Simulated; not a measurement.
A plane-wave DFT run (scalar-relativistic PAW potentials unless the input names others): input and command.

```yaml
crystal:
  lattice:
    - [13.5, 0.0, 0.0]
    - [0.0, 14.0, 0.0]
    - [0.0, 0.0, 3.2045431512]
  atoms:
    - { symbol: B, position: [0.6758114162, 0.5655331497, 0.5] }
    - { symbol: B, position: [0.5290911232, 0.6793603963, 0.0] }
    - { symbol: B, position: [0.3533205638, 0.6138850663, 0.5] }
    - { symbol: B, position: [0.3241885838, 0.4344668503, 0.0] }
    - { symbol: B, position: [0.4709088768, 0.3206396037, 0.5] }
    - { symbol: B, position: [0.6466794362, 0.3861149337, 0.0] }
    - { symbol: P, position: [0.6608303829, 0.6365862538, 0.0] }
    - { symbol: P, position: [0.4577823154, 0.7022845134, 0.5] }
    - { symbol: P, position: [0.2969593949, 0.565904615, 0.0] }
    - { symbol: P, position: [0.3391696171, 0.3634137462, 0.5] }
    - { symbol: P, position: [0.5422176846, 0.2977154866, 0.0] }
    - { symbol: P, position: [0.7030406051, 0.434095385, 0.5] }
basis:
  ecutwfc: 420
kpoints:
  mp_grid: { grid: [1, 1, 14] }
hamiltonian:
  xc: pbe
scf:
  occupations: { method: gaussian, width: 0.05 }
  max_iter: 2
output:
  forces: true
  eigenvalues: true
  stress: true
```

```bash
dft run input.yaml --threads 4 --pin off --max-ram 11264MiB --backend cpu --events-out ev --progress --plain --runs-dir out
```

Abridged log:
```
Pseudopotentials: kind: paw
Pseudopotential: B, paw, valence charge 3, recommended cutoff 420 eV (normal)
Pseudopotential: P, paw, valence charge 5, recommended cutoff 420 eV (normal)
Functional definition: PBE
Crystal: 12 atoms, lattice volume = 605.659 Å³
Basis set: ecut = 420 eV, 11861 PW (Γ), exchange–correlation on 192×192×48 points (8 copies of the dense FFT grid, shifted against one another)
Bands: 36, of which v1, the nominal top of the filled ones, is band 24 counted from 1 (23 counted from 0)
Symmetry: 4 space group operations
Space group: P21/m (ITA 11), of the structure as read, at distance tolerance 8.5e-5 Å
k-points: 8 of 14
Initial density: superposition of atomic densities (neutral atoms: chi_scale 0, normalization atom), corrected by the library's trained network
Initial wavefunctions: pseudopotential atomic-orbital guess
Functional: x = pbe(κ = 0.804, μ = 0.21951497), c = pbe(β = 0.06672455)
SCF iter   1: F=—  HF=-5468.040455 eV  |F-HF|=—  |Δ(HF+E_count)|=         —  Δρ=2.20e-3  dr2=5.62e-2  ethr=1.77e-3  ⟨swp⟩=13.5  Hψ=4348  notcnv=0
SCF iter   2: F=—  HF=-5468.038170 eV  |F-HF|=—  |Δ(HF+E_count)|=   2.28e-3  Δρ=1.11e-3  dr2=7.40e-3  ethr=1.17e-4  ⟨swp⟩=12.0  Hψ=2243  notcnv=0
```

What is wrong with this input?

The fault is too few SCF iterations (scf.max_iter: not typed → 2, the first being the value of the sound run). Setting it back cures it. The log, from which this was withheld above, says: «Error: did not converge after 2 iterations: dr2 = 7.40e-3 (threshold 1.00e-7), under the density mixer `msr1`, which `scf.mixing.algorithm: auto` chose by the deck's other keys (type `scf.mixing.algorithm: msr1` to keep it); raise `scf.max_iter`, which need not help a stalled SCF, or adjust the mixing (`scf.mixing`) or, under a smearing, its width (`scf.occupations.width` …» The run stopped without converging. A reference run on usual settings, whose relaxation ended at this geometry, converged, and the end of its own relaxation has pressure 0.01 GPa (averaged over a cell that holds vacuum), largest force 0.004 eV/Å, gap on the mesh 1.51 eV.

The run took 2.8 s on 4 threads of Arm Neoverse V2 (shared host), peak memory 0.97 GiB.